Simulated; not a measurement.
BeI2 built on the CdI2 prototype, relaxed with r2SCAN+rVV10: space group P-3m1 (No. 164), trigonal; conventional cell a = 3.833 Å, c = 6.658 Å, 28.24 Å³ an atom. Around Be lie 6 I at 2.68 Å; around I lie 3 Be at 2.68 Å. One-shot G0W0@PBE in a PAW code on a 6×6×2 mesh (contour deformation, no spin-orbit coupling), from a PBE gap of 2.467 eV over the mesh points (the G0W0 gap is indirect on the mesh); the number N of bands summed and the screening cutoff rise together. No spin polarisation and no zero-point or thermal motion; the cell was built from a prototype and may be hypothetical.

```csv
N,cutoff (eV),1000/N,G0W0 gap (eV)
155,80,6.452,3.501
336,140,2.976,3.646
```

Q: Lay a straight line in 1000/N through these rows.

A: The slope is -0.0417 eV per unit of 1000/N and the intercept 3.770 eV.

Q: Predict the gap at N = 603 (210 eV).

A: 3.770 + (-0.0417) × 1.658 = 3.701 eV; the run gives 3.714 eV, +0.013 eV from the line.

Q: With that run's result added, what limit do the last two rows suggest?

A: Their slope is (3.714 − 3.646)/(1.658 − 2.976) = -0.0516, which meets 1/N = 0 at 3.80 eV, against 3.770 eV from the first line. The slope steepens, so 1/N isn't yet asymptotic and the true limit probably lies higher still; the k mesh isn't extrapolated.

No spin-orbit coupling is included; it can move band edges with weight on the heavy atoms by tenths of an eV.

Time and hardware: 3 timed runs behind this (inputs of 3 atoms) needed 22 s to 6.8 min of wall time each, on 2 threads of Intel Xeon 6975P-C (Granite Rapids). Launch command: `dft run input.yaml --threads 2 --pin off --max-ram 3686MiB --backend cpu --events-out ev --progress --plain --runs-dir out`. The hosts were shared, so the times are rough. The program was a development build.
